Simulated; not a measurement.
Single point with a composed functional ({exchange: {pbe: 0.25, rpbe: 0.75}, correlation: lyp}), no spin polarisation. Cutoff 420 eV, PAW datasets, 3×2×3 (shifted by 0, 0, 0.5 steps) k mesh, fermi-dirac filling (width 0.1 eV).

Computed maps in the lattice plane spanned by a (left to right, 6.06 Å, 18 points from zero) and c (bottom to top, 6.07 Å, 18 points from zero), 90° apart, at height 0.503 along b. The fields are smooth PAW ones with compensation charges, not the true ones near nuclei.

Valence density. Digits on a logarithmic scale: 0 up to 0.03 e/Å³, each further digit a factor of 1.6, 9 from 1.3 e/Å³ up:
```
776544456665544567
997644579997655689
999755699999755799
999755799999855799
999755799999855799
998654689999755689
876544568987544567
555444455665444445
444444444544443444
655444456665444455
986544579987544578
999655799999655699
999755899999755799
999755899999755899
999655799999655799
997544579987544679
765444456665444556
555444445554444455
```

ELF. Ten even steps from '0' (0.13) to '9' (0.76):
```
221000011211000012
553100124543100135
765200246775210257
986300257986310368
875200257986310257
664100146765210246
331100123442100123
110000001111000001
000000000000000000
110000011111000011
432100124442100123
664100256764200246
975201368976201367
976301368976201368
765200256764200257
542100124442100134
211000011110000011
100000000000000000
```

The cell is CdAu3. Which atoms lie within 0.2 Å of this plane, and where (fractions of a and c)?

Au at (0.51, 0.76), Au at (0.99, 0.24), Au at (0.49, 0.25), Au at (0.99, 0.77). The whole cell:
```yaml
crystal:
  lattice:
    - [0.00330, 6.06048, 0.00593]
    - [9.06008, -3.02533, 0.00064]
    - [-0.00242, -0.00594, -6.07238]
  atoms:
    - { symbol: Au, position: [0.50964, 0.50260, 0.75650] }
    - { symbol: Au, position: [0.99207, 0.49811, 0.24052] }
    - { symbol: Au, position: [0.49008, 0.49444, 0.24989] }
    - { symbol: Au, position: [0.99188, 0.48860, 0.76816] }
    - { symbol: Cd, position: [0.34890, 0.71983, 0.00749] }
    - { symbol: Cd, position: [0.15602, 0.27952, 0.50338] }
    - { symbol: Cd, position: [0.62695, 0.26836, 0.98472] }
    - { symbol: Cd, position: [0.86798, 0.72587, 0.49713] }
    - { symbol: Au, position: [0.16602, 0.33338, 0.99577] }
    - { symbol: Au, position: [0.31681, 0.66866, 0.51584] }
    - { symbol: Au, position: [0.84113, 0.66846, 0.99630] }
    - { symbol: Au, position: [0.66015, 0.32426, 0.49730] }
    - { symbol: Au, position: [0.18575, 0.99820, 0.69040] }
    - { symbol: Au, position: [0.28877, 0.99989, 0.19124] }
    - { symbol: Au, position: [0.81946, 0.00472, 0.30860] }
    - { symbol: Au, position: [0.69361, 0.00277, 0.81964] }
```

Origin: a known structure type with other elements, at an estimated volume, so it need not be a known compound. Caveats: the k mesh is coarse if the cell is a metal; atoms or cell far from equilibrium.

Timing: the run behind this (16 atoms in its input) took 4.3 min of wall time on one thread (processor not recorded). The program was a development build.
